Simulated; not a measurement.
Relaxed sheet of SiF (a trial structure of the chair type), cell area A = 13.436 Å²:

```
Si F
1.0
     3.93891    0.00000    0.00000
    -1.96946    3.41120    0.00000
     0.00000    0.00000   32.00000
Si F
2 2
Cartesian
  0.0000 2.2741 16.3536
  1.9695 1.1371 15.6464
  0.0000 2.2741 17.9802
  1.9695 1.1371 14.0198
```

Theory: DFT PBE+D3(BJ), scalar-relativistic, plane waves, PAW. Cutoff 420 eV; k points 9×9×1 on the computed 4-atom cell (Γ-centred); Gaussian smearing, width 0.02 eV; no spin polarisation. No periodic images along c.

Under biaxial strain, atoms relaxed, stress positive in compression; ΔE is the free energy at this smearing, of which the stress is the derivative:

```csv
strain (%),σxx (N/m),σyy (N/m),ΔE (meV/cell),thickness (Å)
-2,1.381,1.381,22.37,3.987
+2,-1.137,-1.137,19.91,3.939
```

Question: Which in-plane elastic constants follow from the stresses?

Answer: With εxx = εyy = ε the tension along x is (C11 + C12)ε. The central difference gives C11 + C12 = (1.381 − (-1.137))/0.04 = 62.9 N/m and C22 + C12 = 62.9 N/m. The layer modulus for a change of area, (C11 + C22 + 2C12)/4, is 31.5 N/m.

Question: Do the energies agree?

Answer: The second difference [ΔE(−ε) + ΔE(+ε)]/(A·ε²) = (22.37 + 19.91) meV/(13.436 Å² × 0.0004) × 16.02 N/m per eV/Å² = 126.0 N/m should equal C11 + C22 + 2C12 = 125.9 N/m; they differ by 0.1 %, so the two routes agree. The stress in compression and in tension differ in size because of the third-order constants.

Question: The unstrained thickness between the outer atoms is 3.960 Å. How does it respond?

Answer: d ln t/dε = (3.939 − 3.987)/(3.960 × 0.04) = -0.30: the sheet thins as it is stretched, as its bonds turn towards the plane.

The layer modulus of 31.5 N/m describes a soft covalent sheet, far more compliant than graphene or its fluorinated form. Fluorine saturates the silicon pz orbitals, leaving a buckled, nearly tetrahedral network of Si–Si σ bonds, which are longer and weaker than C–C bonds. The larger stress and energy cost in compression reflect the usual anharmonicity of these bonds, whose repulsive wall is steeper than their attractive side.

The Si–F bonds stand normal to the sheet, so only the Si–Si bonds can turn towards the plane. If these were rigid, the buckling would have to flatten far more than the thickness response of -0.30 indicates. Most of the strain is therefore probably taken up by stretching the Si–Si bonds, with a smaller share from opening their angles, so the modulus chiefly measures the stiffness of the silicon backbone rather than an easy flattening of the buckle. Equal biaxial strain fixes only the sum of C11 and C12, which leaves the Young's modulus and the in-plane Poisson ratio undetermined.

Wall-clock times with 4 atoms in the input, where recorded: PBE+D3(BJ) relaxation (5 runs), 20 to 24 s each on one thread (processor not recorded); PBE+D3(BJ) cell relaxation, 40 s on one thread of Intel Xeon Platinum 8375C (Ice Lake). Launch command of the longest: `dft run input.yaml --threads 1 --pin off --max-ram 2560MiB --backend cpu --events-out ev --progress --plain --runs-dir out`. Each time covers all that its run computed. Some hosts were shared, so the times are rough. The program was a development build.
